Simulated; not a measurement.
All numbers below come from DFT PBE, scalar-relativistic, plane waves, PAW. All cells share a 420 eV cutoff and Γ-centred k meshes spaced at most about 0.3 Å⁻¹ (about 0.25 or finer for metals, 2π included). No spin polarisation.

All energies are static (0 K, no zero-point motion).

Two forms of Ge2As3 were relaxed alike.

A.

Space group R-3m:H (No. 166). a = 3.837 Å, b = 3.837 Å, c = 23.937 Å, α = 90.00°, β = 90.00°, γ = 120.00°
| atom | site | symmetry | x | y | z |
| --- | --- | --- | --- | --- | --- |
| Ge | 6c | 3m | 0.6667 | 0.3333 | 0.7310 |
| As | 3a | -3m | 0.0000 | 0.0000 | 0.0000 |
| As | 6c | 3m | 0.3333 | 0.6667 | 0.8648 |

B.

Space group P-3m1 (No. 164). a = 4.499 Å, b = 4.499 Å, c = 6.809 Å, α = 90.00°, β = 90.00°, γ = 120.00°
| atom | site | symmetry | x | y | z |
| --- | --- | --- | --- | --- | --- |
| Ge | 2d | 3m. | 0.3333 | 0.6667 | 0.1432 |
| As | 1a | -3m. | 0.0000 | 0.0000 | 0.0000 |
| As | 2d | 3m. | 0.3333 | 0.6667 | 0.5221 |

Question: Which would you expect to be lower, and how large is the difference?

Answer: A is lower, by 139 meV/atom. A has the tetradymite type, space group R-3m (No. 166), 20.3 Å³/atom and no gap on its mesh; B has space group P-3m1 (No. 164), 23.9 Å³/atom and no gap. Counting As atoms around Ge (those within 1.25 times the shortest such distance or 1.15 times the sum of covalent radii, 1.27 where that leaves under three), A has Ge 6 and B has Ge 4. B holds As–As nets (shortest 2.62 Å); in A the shortest As–As distance is 2.68 Å, near bonding range too. The denser one is the lower, and pressure would at first widen the difference. Even the lower one lies +0.12 eV/atom against the reference forms of the elements (uncorrected), so neither is stable at this level. In A, Ge is surrounded by 6 As at 2.70–2.79 Å; As on a site of symmetry -3m has 6 Ge at 2.70 Å; As on a site of symmetry 3m has 3 As at 2.68 Å and 3 Ge at 2.79 Å. In B, Ge has 1 As at 2.58 Å and 3 As at 2.77 Å; As on a site of symmetry -3m is surrounded by 6 Ge at 2.77 Å; around As on a site of symmetry 3m lie 1 Ge at 2.58 Å and 3 As at 2.62 Å. Both come from invented guesses. The lowest form computed isn't among them: it has space group P1 (No. 1), 24.5 Å³/atom and lies 31 meV/atom below the best shown.

In R-3m, P-3m1 an odd number of electrons in the primitive cell allows no gap without spin; a larger cell or a magnetic state could open one. Cells relaxed within their symmetry can be saddle points. Some types were kept out of the candidates beforehand, so the set may lack a known form.
